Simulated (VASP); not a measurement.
# Fe (I4_1/amd) in VASP: electric field gradients with PBE

Aim: the electric field gradients of Fe with PBE.

All numbers are computed with VASP 6.6.1; they aren't measurements. Logs are shortened: lines on timing, memory, paths and dates and some standing lists are left out, and cuts for length are marked.

**1. The cell of the first run**

Symmetry: I4_1/amd, No. 141, tetragonal system. Conventional cell: a = 3.428 Å, b = 3.428 Å, c = 4.921 Å, α = 90.00°, β = 90.00°, γ = 90.00°. Around Fe (site symmetry -4m2) lie 4 Fe at 2.11 Å.

This isn't the form of Fe at room conditions, which is bcc.

**2. Electric field gradients, PBE, collinear spin, typed start (z stretched by +1 % at fixed volume, crystal datasets)**

Contents of INCAR:

```
SYSTEM = Fe
PREC = Accurate
ENCUT = 520
EDIFF = 1E-8
ISMEAR = -1
SIGMA = 0.03
LREAL = .False.
LASPH = .True.
NELM = 150
ALGO = Normal
ISIF = 2
LWAVE = .False.
LCHARG = .False.
ISPIN = 2
MAGMOM = 3 3
LORBIT = 11
LMAXMIX = 4
GGA = PE
LEFG = .True.
NBANDS = 19
```

Contents of KPOINTS:

```
regular mesh
0
Gamma
  13 13 13
  0 0 0
```

Contents of POSCAR:

```
Fe
1.0
    0.0000000000      2.4240599592      2.4605116100
    2.4240599592      0.0000000000      2.4605116100
    2.4240599592      2.4240599592      0.0000000000
Fe
2
Direct
    0.0000000000      0.0000000000      0.0000000000
    0.2500000000      0.2500000000      0.2500000000
```

Potentials or basis: VASP PAW PBE potentials, release 64 (Fe).

Started as:

```bash
cat potpaw_PBE.64/Fe/POTCAR > POTCAR
mpirun -np 1 vasp_std > vasp.out
```

OUTCAR:

```text
SYSTEM = Fe
   PREC = Accurate
   ENCUT = 520
   EDIFF = 1E-8
   ISMEAR = -1
   LREAL = .False.
   LASPH = .True.
   NELM = 150
   ISIF = 2
   ISPIN = 2
   LORBIT = 11
   GGA = PE

 ion  position               nearest neighbor table
   1  0.000  0.000  0.000-   2 2.11   2 2.11   2 2.11   2 2.11
   2  0.250  0.250  0.250-   1 2.11   1 2.11   1 2.11   1 2.11

  LATTYP: Found a body centered tetragonal cell.
 ALAT       =     3.4281384703
 C/A-ratio  =     1.4354797108

  Lattice vectors:

 A1 = (  -2.4240599592,   0.0000000000,   2.4605116100)
 A2 = (   2.4240599592,   0.0000000000,   2.4605116100)
 A3 = (   0.0000000000,   2.4240599592,  -2.4605116100)

Analysis of symmetry for initial positions (statically):
=====================================================================
 Subroutine PRICEL returns:
 Original cell was already a primitive cell.

 Routine SETGRP: Setting up the symmetry group for a
 body centered tetragonal supercell.

 Subroutine GETGRP returns: Found 16 space group operations
 (whereof  8 operations were pure point group operations)
 out of a pool of 16 trial point group operations.

The static configuration has the point symmetry D_2d.
 The point group associated with its full space group is D_4h.

Analysis of symmetry for dynamics (positions and initial velocities):
=====================================================================
 Subroutine PRICEL returns:
 Original cell was already a primitive cell.

 Routine SETGRP: Setting up the symmetry group for a
 body centered tetragonal supercell.

 Subroutine GETGRP returns: Found 16 space group operations
 (whereof  8 operations were pure point group operations)
 out of a pool of 16 trial point group operations.

The dynamic configuration has the point symmetry D_2d.
 The point group associated with its full space group is D_4h.

Analysis of structural, dynamic, and magnetic symmetry:
=====================================================================
 Subroutine PRICEL returns:
 Original cell was already a primitive cell.

 Routine SETGRP: Setting up the symmetry group for a
 body centered tetragonal supercell.

 Subroutine GETGRP returns: Found 16 space group operations
 (whereof  8 operations were pure point group operations)
 out of a pool of 16 trial point group operations.

[... 692 lines left out ...]

 k-point     1 :       0.0000    0.0000    0.0000
  band No.  band energies     occupation
      1      -3.0509      1.00000
      2       0.8152      1.00000
      3       0.9119      1.00000
      4       1.1542      1.00000
      5       1.1542      1.00000
      6       1.1829      1.00000
[... 517 lines left out ...]
     18      22.0446      0.00000
     19      23.6261      0.00000

 [... further k-points ...]

------------------------ aborting loop because EDIFF is reached ----------------------------------------

  FORCE on cell =-STRESS in cart. coord.  units (eV):
  Direction    XX          YY          ZZ          XY          YZ          ZX
  --------------------------------------------------------------------------------------
  -------------------------------------------------------------------------------------
  Total       -0.2569293     -0.2569293     -0.2670890      0.0000000      0.0000000      0.0000000
  in kB      -14.2358070    -14.2358070    -14.7987312      0.0000000      0.0000000      0.0000000
  external PRESSURE =     -14.4234484 kB  Pullay stress =       0.0000000 kB

 VOLUME and BASIS-vectors are now :
 -----------------------------------------------------------------------------
  energy-cutoff  :      520.00
  volume of cell :       28.92
      direct lattice vectors                 reciprocal lattice vectors
     0.000000000  2.424059959  2.460511610    -0.206265525  0.206265525  0.203209771
     2.424059959  0.000000000  2.460511610     0.206265525 -0.206265525  0.203209771
     2.424059959  2.424059959  0.000000000     0.206265525  0.206265525 -0.203209771

 POSITION                                       TOTAL-FORCE (eV/Angst)
 -----------------------------------------------------------------------------------
      0.00000      0.00000      0.00000        -0.000000     -0.000000      0.000000
      1.21203      1.21203      1.23026         0.000000      0.000000     -0.000000
 -----------------------------------------------------------------------------------
    total drift:                                0.000000      0.000000      0.000000

  FREE ENERGIE OF THE ION-ELECTRON SYSTEM (eV)
  ---------------------------------------------------
  free  energy   TOTEN  =       -13.9961986100 eV

  energy  without entropy=      -13.9891060314  energy(sigma->0) =      -13.99265232

 Electric field gradients (V/A^2)
---------------------------------------------------------------------
 ion       V_xx      V_yy      V_zz      V_xy      V_xz      V_yz
---------------------------------------------------------------------
   1       0.411     0.411    -0.821     0.002     0.001     0.001
   2       0.411     0.411    -0.821     0.002     0.001     0.001
---------------------------------------------------------------------

 Electric field gradients after diagonalization (V/A^2)
 (convention: |V_zz| > |V_xx| > |V_yy|)
----------------------------------------------------------------------
 ion       V_xx      V_yy      V_zz     asymmetry (V_yy - V_xx)/ V_zz
----------------------------------------------------------------------
   1       0.412     0.409    -0.821       0.004
   2       0.412     0.409    -0.821       0.004
----------------------------------------------------------------------

           NMR quadrupolar parameters

 Cq : quadrupolar parameter    Cq=e*Q*V_zz/h
 eta: asymmetry parameters     (V_yy - V_xx)/ V_zz
 Q  : nuclear electric quadrupole moment in mb (millibarn)
----------------------------------------------------------------------
 ion       Cq(MHz)       eta       Q (mb)
----------------------------------------------------------------------
   1      -0.002       0.004       1.000
   2      -0.002       0.004       1.000
----------------------------------------------------------------------

 total charge

# of ion       s       p       d       tot
------------------------------------------
    1        0.584   0.437   6.461   7.482
    2        0.584   0.437   6.461   7.482
--------------------------------------------------
tot          1.168   0.873  12.922  14.963

 magnetization (x)

# of ion       s       p       d       tot
------------------------------------------
    1        0.000   0.000  -0.000  -0.000
    2        0.000   0.000  -0.000  -0.000
--------------------------------------------------
tot          0.000   0.000  -0.000  -0.000
```

OSZICAR:

```text
N       E                     dE             d eps       ncg     rms          rms(c)
DAV:   1     0.889350363022E+02    0.88935E+02   -0.74969E+03 15344   0.106E+03
DAV:   2    -0.994184125835E+01   -0.98877E+02   -0.87079E+02 14962   0.199E+02
DAV:   3    -0.137242523178E+02   -0.37824E+01   -0.36245E+01 16584   0.522E+01
DAV:   4    -0.137600653035E+02   -0.35813E-01   -0.35794E-01 16930   0.486E+00
DAV:   5    -0.137605210396E+02   -0.45574E-03   -0.45573E-03 16738   0.506E-01    0.175E+01
DAV:   6    -0.141170740361E+02   -0.35655E+00   -0.60479E+00 18007   0.439E+01    0.325E+00
DAV:   7    -0.139868179946E+02    0.13026E+00   -0.68143E-01 17980   0.154E+01    0.253E+00
DAV:   8    -0.139910350735E+02   -0.42171E-02   -0.19266E-02 20016   0.220E+00    0.107E+00
DAV:   9    -0.139953124253E+02   -0.42774E-02   -0.62793E-03 20973   0.125E+00    0.619E-01
DAV:  10    -0.139961942317E+02   -0.88181E-03   -0.21049E-03 22225   0.756E-01    0.893E-02
DAV:  11    -0.139962010729E+02   -0.68412E-05   -0.14595E-04 17300   0.144E-01    0.374E-02
DAV:  12    -0.139961997692E+02    0.13037E-05   -0.38345E-06 16673   0.204E-02    0.121E-02
DAV:  13    -0.139961983182E+02    0.14510E-05   -0.85237E-07 16950   0.129E-02    0.315E-03
DAV:  14    -0.139961983992E+02   -0.80987E-07   -0.57760E-08 16482   0.248E-03    0.151E-03
DAV:  15    -0.139961985565E+02   -0.15738E-06   -0.78076E-09 13283   0.796E-04    0.460E-04
DAV:  16    -0.139961986030E+02   -0.46489E-07   -0.23019E-09 10601   0.543E-04    0.815E-05
DAV:  17    -0.139961986100E+02   -0.69997E-08   -0.33821E-10  8651   0.188E-04
   1 F= -.13996199E+02 E0= -.13992652E+02  d E =-.709258E-02  mag=    -0.0000
```

Run time: 1.9 min. Hardware: 1 thread of Intel Xeon 6975P-C (Granite Rapids), shared host; peak memory 0.28 GiB.

Results:

| Property | Result |
| --- | --- |
| Free energy | -13.9962 eV |
| Pressure | -1.4 GPa |
| Band gap on the k mesh | none (metal or under the smearing width) |
| Net moment | 0.00 μB per cell |
| Valence electrons inside the program's atomic spheres | Fe 7.48 |

Levels at points of the mesh, in eV from the Fermi level:
Spin up:
| k point | band 5 | band 6 | band 7 | band 8 | band 9 | band 10 | band 11 | band 12 |
| --- | --- | --- | --- | --- | --- | --- | --- | --- |
| (0.00, 0.00, 0.00) | -2.44 | -2.41 | -0.43 | -0.36 | -0.36 | 1.23 | 1.25 | 14.29 |
Spin down:
| k point | band 4 | band 5 | band 6 | band 7 | band 8 | band 9 | band 10 | band 11 | band 12 | band 13 |
| --- | --- | --- | --- | --- | --- | --- | --- | --- | --- | --- |
| (0.00, 0.00, 0.00) | -2.44 | -2.44 | -2.41 | -0.43 | -0.36 | -0.36 | 1.23 | 1.25 | 14.29 | 14.29 |

Electric field gradients, principal values (V/Å²):
| atom | Vxx | Vyy | Vzz |
| --- | --- | --- | --- |
| 1 Fe | 0.409 | 0.412 | -0.821 |
| 2 Fe | 0.409 | 0.412 | -0.821 |

Caveat: the starting moments collapsed, and a magnetic state may lie lower.
